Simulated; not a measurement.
Ga2TeS5 (P3m1) at 2 levels of theory

One geometry, relaxed with PBE; plane waves with PAW potentials, scalar-relativistic. No spin polarisation. Gaps are the least over mesh and band path; pressure is positive in compression.

```cif
data_structure
_symmetry_space_group_name_H-M 'P3m1'
_symmetry_Int_Tables_number 156
_cell_length_a 3.7135
_cell_length_b 3.7135
_cell_length_c 16.7978
_cell_angle_alpha 90.000
_cell_angle_beta 90.000
_cell_angle_gamma 120.000
_cell_volume 200.61
loop_
_atom_site_label
_atom_site_type_symbol
_atom_site_symmetry_multiplicity
_atom_site_Wyckoff_symbol
_atom_site_fract_x
_atom_site_fract_y
_atom_site_fract_z
_atom_site_occupancy
Ga1 Ga 1 b 0.33333 0.66667 0.30086 1
Ga2 Ga 1 c 0.66667 0.33333 0.07769 1
Te1 Te 1 b 0.33333 0.66667 0.68856 1
S1 S 1 c 0.66667 0.33333 0.36109 1
S2 S 1 b 0.33333 0.66667 0.16826 1
S3 S 1 a 0.00000 0.00000 0.01094 1
S4 S 1 a 0.00000 0.00000 0.59333 1
S5 S 1 c 0.66667 0.33333 0.78326 1
```

```
level  cutoff (eV)   k mesh  gap (eV)  pressure (GPa)
  PBE          420  12×12×2      0.76             0.0
```

Task: What comes out on the same cell with r2SCAN?

Result:
```json
{"level": "r2SCAN", "cutoff (eV)": "500", "k mesh": "12×12×2", "gap (eV)": "0.95", "pressure (GPa)": "-1.7"}
```

Spin-orbit coupling matters for the bands of heavy elements and is left out. The cell holds layers, chains or molecules and no dispersion correction was added, so their binding is poorly described.

The structure comes from a proposed guess; another structure or a mixture of phases may lie lower.

Wall time of the runs with 8 atoms in the input, where recorded: PBE cell relaxation (2 runs), 15 s to 2.5 min each; PBE single point, 3.1 min; r2SCAN single point, 4.4 min. They ran on one thread of Intel Xeon Platinum 8488C (Sapphire Rapids). The times give a sense of scale, and aren't a controlled comparison. The hosts were shared with other jobs. The program was a development build.
